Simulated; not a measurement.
A trial cell of TaTi₃Si₈, before relaxation:

Space group C222 (No. 21). a = 8.453 Å, b = 8.748 Å, c = 4.899 Å, α = 90.00°, β = 90.00°, γ = 90.00°
```tsv
atom	site	symmetry	x	y	z
Ti	2b	222	0.5000	0.0000	0.0000
Ti	4k	..2	0.2500	0.2500	0.2500
Ta	2d	222	0.0000	0.0000	0.5000
Si	4e	2..	0.8330	0.0000	0.0000
Si	4f	2..	0.3330	0.0000	0.5000
Si	8l	1	0.4170	0.7500	0.2500
```

These are results of an electronic-structure code, DFT PBE, scalar-relativistic, plane waves, PAW, not measurements. Cutoff 420 eV, Gaussian smearing, Γ-centred meshes. Cell and atoms relax first on a coarse mesh and then on a finer one. In between, the cell is made exact in the group found at 0.06 Å. In metals the finer mesh still leaves noise of several meV/atom or more. The steps can't lower the symmetry of their start. No spin polarisation in the relaxation; trial moments died out in a coarse test.

A guess keeps its type if space group and coordination stay and the shape of the cell changes little (axis ratios within about 15 %, angles within 6°); the volume may change.

Task: Does this structure survive the relaxation?

Result: It keeps its type. The symmetry stays C222 (No. 21). The volume per atom shrinks by 5.4 %, from 15.1 to 14.3 Å³. The shortest distance goes from 2.60 Å (Ta–Si and Ti–Si) to 2.53 Å (Si–Si). Counting neighbours within 15 % of an atom's shortest distance, the start has Si 10, Ta 10, Ti 10 and the end Si 10, Ta 10, Ti 10.

The last run used a 6×6×8 mesh (in the run's order of axes) for its 12-atom cell and Gaussian smearing of 0.10 eV. These runs have no spin–orbit coupling, which can matter for Ta. Symmetry constrained the relaxation, so the result can be a saddle point.

Wall time of the runs with 12 atoms in the input, where recorded: PBE single point (2 runs), 6.3 to 27 s each; PBE cell relaxation (2 runs), 42 s to 1.8 min each. They ran on 4 threads of Intel Xeon at 2.7 GHz. Launch command: `dft run input.yaml --threads 4 --pin off --max-ram 8192MiB --backend cpu --events-out ev --progress --plain --runs-dir out`. Each time covers all that its run computed. The hosts were shared, and the program was a development build.
